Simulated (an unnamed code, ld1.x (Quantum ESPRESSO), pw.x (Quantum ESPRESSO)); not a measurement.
# Equation-of-state test of one PAW potential (Li)

```json
{
  "Element": "Li",
  "Generator": "ld1.x (Quantum ESPRESSO) 7.5",
  "Type": "PAW",
  "Functional": "PBE",
  "Relativity": "scalar-relativistic",
  "Frozen core": "[He]",
  "Valence charge": "1",
  "Reference configuration": "2s1 2p0",
  "Partial waves": "2s (bound): rcut 2.45, rcutus 3.10 bohr; 2s channel at 2 Ry: rcut 2.45, rcutus 3.10 bohr; 2p (bound, empty): rcut 4.00, rcutus 4.30 bohr; 2p channel at 0.8 Ry: rcut 4.00, rcutus 4.30 bohr; 3d channel at -0.2 Ry: rc 4.10 bohr",
  "Local potential": "the d channel",
  "Core correction": "a·sin(br)/r model core, default radius (core density twice the valence density)",
  "Augmentation charge": "PSQ, inside the norm-conserving radii"
}
```

Atomic tests: cutoffs needed: 6 Ry and 6 Ry (the cutoffs (Ry, on a coarse ladder) from which the occupation-weighted sum of valence levels, in a spherical-Bessel basis at the reference potential, stays within 10 and 1 mRy of its value at 400 Ry); ghost test: no extra level below or beside the all-electron valence levels (s, p, d, f tested) (spherical-Bessel basis up to 400 Ry, 20 bohr box); largest excitation error: -1.1 meV (all-electron minus pseudo) for 2s0 2p1, out of 2 test configurations.

Crystal test: sc Li in pw.x 7.5, no spin, 12³ k-points, Fermi–Dirac smearing 0.01 Ry, cutoffs 40/320 Ry. The reference is all-electron LAPW (unnamed code) with the same functional, mesh and smearing; V0 and B0 come from Birch–Murnaghan fits to the pressures at five volumes. Errors are pseudo minus all-electron; Δ is the rms difference of the E(V) curves that follow from these fits, minima aligned, over ±6 % about the mean V0. Mesh and smearing are coarse, so the numbers serve the comparison and aren't converged zero-temperature values; the lattice is a test structure that the element need not adopt.

All-electron: a0 = 2.736 Å (V0 = 20.48 Å³/atom), B0 = 12.1 GPa.

**Question.** How far does the potential miss the all-electron equation of state?

**Answer.** mean pressure error (GPa): +0.07; a0 (Å): 2.742; a0 error (%): +0.20; B0 error (%): -3.6; Δ (meV/atom): 0.3. The largest radius (4.30 bohr) exceeds half the bond length (2.59 bohr), so the spheres overlap, which is one possible source of error among others.

```csv
V (Å³/atom),P all-electron (GPa),P pseudo (GPa)
19.559,0.60,0.65
20.073,0.25,0.32
20.588,-0.06,0.01
21.103,-0.34,-0.27
21.617,-0.60,-0.52
```

**Question.** At the middle volume, how do free energy and pressure move when the wave cutoff is lowered (ecutrho held at 320 Ry)?

**Answer.**

| cutoff (Ry) | shift of F (meV/atom) | shift of P (GPa) |
| --- | --- | --- |
| 18 | +0.0 | +0.00 |
| 24 | +0.0 | +0.00 |
| 32 | +0.0 | +0.00 |

The run at the middle volume (84 k-points, 6 iterations) took about 3.4 s on one core of a shared host (Neoverse-V2, 96 threads, 742 GiB, load 57).
